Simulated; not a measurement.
# CaHg: reading a single point

```
Ca Hg
1.0
     8.07124    0.00000    0.00000
     0.00000    4.78430    0.00000
     0.00000    0.00000    6.28466
Ca Hg
4 4
Direct
  0.17900 0.25000 0.13500
  0.32100 0.75000 0.63500
  0.67900 0.25000 0.36500
  0.82100 0.75000 0.86500
  0.05600 0.25000 0.62000
  0.44400 0.75000 0.12000
  0.55600 0.25000 0.88000
  0.94400 0.75000 0.38000
```

The numbers come from plane-wave PAW DFT: PBE, no spin polarisation, 420 eV, 4×7×6 Γ-centred k points, fermi-dirac occupations (width 0.1 eV). Nothing was relaxed.

Question: Where is the largest force?

Answer: The largest is on Hg5 (and as large on other atoms): 0.50 eV/Å, components (-0.07, 0.00, 0.50). It makes 117° with the line to a nearest neighbour, Hg8 at 2.97 Å.

Question: Give the Bader charges.

Answer: Bader charges in e: Ca +1.30, Hg -1.30. In the mean Ca gives up most and Hg takes most.

Question: Is the cell too large or too small?

Answer: The pressure is -0.3 GPa (compression positive), so with the atoms held at these fractions the cell is close to zero pressure. The principal stresses -1.1, -0.3, 0.5 GPa differ, so its shape would change too.

Question: Metal or insulator?

Answer: It is a metal, with about 6.4 states/eV a cell as the mean within 0.25 eV of the Fermi level.

Question: Is it stable against the elements?

Answer: -0.49 eV an atom against the elements' usual phases (free molecules for gases, crystals otherwise, with no correction for O₂ or N₂), so it is bound against them; other compounds may still compete. Relaxing would lower it.

Question: Describe some of the short contacts.

Answer: Hg–Hg at 2.97 Å: least valence density 0.26 e/Å³ and ELF 0.23 there. Ca–Hg at 3.21 Å: least valence density 0.11 e/Å³ and ELF 0.07 there. These are pseudo-fields; inside the PAW spheres they differ from the all-electron ones.

Origin: a known structure type with other elements, at an estimated volume, so it need not be a known compound.

Time and hardware: the run behind this (8 atoms in its input) took 2 min on one thread (processor not recorded). The program was a development build.
